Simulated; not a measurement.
A crystal relaxed with r2SCAN in a plane-wave code has space group Pm (No. 6) and a = 6.963 Å, b = 4.229 Å, c = 7.328 Å, β = 90.0°.

```csv
atom,site,x,y,z
Xx,1a,0.9964,0.0000,0.3309
Sb,1b,0.0022,0.5000,0.8353
Sb,1b,0.4989,0.5000,0.1761
Sb,1a,0.5049,0.0000,0.6583
Al,1a,0.3422,0.0000,0.3335
Al,1b,0.3833,0.5000,0.8347
Al,1b,0.8853,0.5000,0.1879
Al,1a,0.8868,0.0000,0.6433
```

r2SCAN gives a direct gap of 0.80 eV at Γ. The HSE06 gap is direct at Γ: 1.05 eV. With PBE the gap is 0.45 eV and direct, at Γ. Meshes: r2SCAN 4×6×4, HSE06 2×4×2, PBE 4×6×4.

Task: Which element is Xx?
A. N
B. P
C. As
D. Bi

Result: B. Xx is P: Al4Sb3P, ordered on the wurtzite lattice (Pm) with 8 atoms a cell. Around P lie 4 Al at 2.41–2.48 Å; around Sb lie 4 Al at 2.65–2.71 Å; around Sb lie 4 Al at 2.63–2.69 Å; around Sb lie 4 Al at 2.62–2.66 Å; around Al lie 1 P at 2.41 Å and 3 Sb at 2.64 Å; around Al lie 4 Sb at 2.62–2.65 Å; around Al lie 2 P at 2.48 Å and 2 Sb at 2.69–2.71 Å; around Al lie 1 P at 2.41 Å and 3 Sb at 2.66 Å.

The cell comes from a prototype generator: it can be a known phase or a hypothetical one. Spin polarisation is off.

No spin-orbit coupling is included; it can move band edges with weight on the heavy atoms by tenths of an eV.

The meshes of the hybrids are coarse, so their gaps aren't converged to the digits shown.

Timing: 6 timed runs behind this (inputs of 8 atoms) took 15 to 91 s of wall time each (median 49 s), on 4 threads of AMD EPYC 9R45 (Zen 5) or Arm Neoverse V2. For example: PBE band structure, 15 s; r2SCAN single point, 19 s; PBE relaxation, 27 s; r2SCAN relaxation, 72 s; HSE06 single point, 86 s. This isn't a like-for-like benchmark. The hosts were shared, and the program was a development build.
